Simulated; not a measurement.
Write the native input for the program that does the following.

```yaml
Task: band structure
Functional: r2SCAN
Potentials_or_basis: built-in PAW
Cutoff: "500 eV (not typed: the program's choice for these potentials)"
k_mesh: 8 × 8 × 8
Occupations: fermi-dirac, width 0.05 eV
Spin: spin-orbit coupling, no magnetisation
Path: "[[\"G\", \"X\", \"W\", \"K\", \"G\", \"L\", \"U\", \"W\", \"L\", \"K\"], [\"U\", \"X\"]]"
Points_for_each_segment_of_the_path: 14
```

Crystal: TiAs.

```xyz
2
Lattice="0.0000 2.8816 2.8816 2.8816 0.0000 2.8816 2.8816 2.8816 0.0000" Properties=species:S:1:pos:R:3 pbc="T T T"
Ti    0.0000    0.0000    0.0000
As    4.3224    4.3224    4.3224
```

The cell was built by a generator and needn't be a form met in nature.

One way to write it, as run:

input.yaml

```yaml
crystal:
  lattice:
    - [0.0, 2.88157, 2.88157]
    - [2.88157, 0.0, 2.88157]
    - [2.88157, 2.88157, 0.0]
  atoms:
    - { symbol: Ti, position: [0.0, 0.0, 0.0] }
    - { symbol: As, position: [0.75, 0.75, 0.75] }
hamiltonian:
  xc: r2scan
  pseudopotentials: { kind: paw_fr }
magnetization:
  noncollinear: true
  spin_orbit: true
kpoints:
  mp_grid: { grid: [8, 8, 8] }
  band_path:
    path:
      - [[0.0, 0.0, 0.0], [0.5, 0.0, 0.5], [0.5, 0.25, 0.75], [0.375, 0.375, 0.75], [0.0, 0.0, 0.0], [0.5, 0.5, 0.5], [0.625, 0.25, 0.625], [0.5, 0.25, 0.75], [0.5, 0.5, 0.5], [0.375, 0.375, 0.75]]
      - [[0.625, 0.25, 0.625], [0.5, 0.0, 0.5]]
    npoints: 14
scf:
  occupations: { method: fermi_dirac, width: 0.05 }
  n_extra_bands: 6
output:
  forces: true
  stress: true
  eigenvalues: true
  fatbands: false
  write_density: true
  write_potential: true
  elf: true
  volumetric_format: npy
```

Potentials or basis: built-in PAW.

Run with:

```console
$ dft run input.yaml --threads 2 --pin off --max-ram 5632MiB --backend cpu --events-out ev --progress --plain --runs-dir out
```

It gave:

* Pressure: -1.1 GPa
* Band gap on the k mesh: none (metal or under the smearing width)

Caveat: the PAW data sets come from PBE, with cores solved anew for the run's functional, which leaves a small shift of forces and pressure.

Wall time 47 s on 2 threads of Arm Neoverse V1, with other jobs on the host, peak memory 0.72 GiB.
